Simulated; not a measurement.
A crystal relaxed with r2SCAN has space group Cm (No. 8) and a = 14.838 Å, b = 4.481 Å, c = 7.759 Å, β = 100.1°.

| atom | site | x | y | z |
| --- | --- | --- | --- | --- |
| Xx | 2a | 0.4992 | 0.5000 | 0.9941 |
| Sb | 2a | 0.0007 | 0.5000 | 0.5037 |
| Xx | 2a | 0.2525 | 0.0000 | 0.7577 |
| Sb | 2a | 0.2478 | 0.5000 | 0.2439 |
| In | 2a | 0.0547 | 0.5000 | 0.1717 |
| In | 2a | 0.0702 | 0.0000 | 0.7019 |
| In | 2a | 0.3174 | 0.5000 | 0.9258 |
| In | 2a | 0.3074 | 0.0000 | 0.4512 |

The r2SCAN gap is indirect, 0.01 eV (Γ–M₂ (0.10 of the way from Γ) to Γ), below the direct gap of 0.09 eV at Γ. (With 0.02 eV of smearing so small a gap leaves both edges partly filled, and it could close between the points sampled.) With HSE06 the gap is 0.14 eV and direct, at Γ. Meshes: r2SCAN 6×6×4, HSE06 4×4×2.

Problem. Which element is Xx?
A. P
B. Bi
C. As
D. N

Solution. C. Xx is As: an ordered 8-atom cell of In2SbAs on the zincblende lattice (Cm). Around As lie 4 In at 2.66–2.68 Å; around Sb lie 4 In at 2.81–2.83 Å; around As lie 4 In at 2.64–2.68 Å; around Sb lie 4 In at 2.81–2.84 Å; around In lie 2 As at 2.68 Å and 2 Sb at 2.82–2.83 Å; around In lie 2 As at 2.66 Å and 2 Sb at 2.81 Å; around In lie 3 As at 2.66–2.68 Å and 1 Sb at 2.84 Å; around In lie 1 As at 2.64 Å and 3 Sb at 2.81–2.83 Å.

The cell comes from a prototype generator: it can be a known phase or a hypothetical one. Spin polarisation is off.

No spin-orbit coupling is included; it can move band edges with weight on the heavy atoms by tenths of an eV.

Where an edge lies off the special points, it is a point of the mesh or the k point where a search put PBE's edge or least direct gap, reused for the other functionals, whose own edges may lie a little apart.

The meshes of the hybrids are coarse, so their gaps aren't converged to the digits shown.

Wall time of the runs with 8 atoms in the input: PBE band structure, 50 s; r2SCAN single point, 63 s; PBE relaxation, 2.3 min; r2SCAN relaxation, 4.8 min; HSE06 single point, 7.8 min. They ran on 4 threads of Arm Neoverse V1. Launch command: `dft run input.yaml --threads 4 --pin off --max-ram 6451MiB --backend cpu --events-out ev --progress --plain --runs-dir out`. Each time covers all that its run computed. The hosts were shared, and the program was a development build.
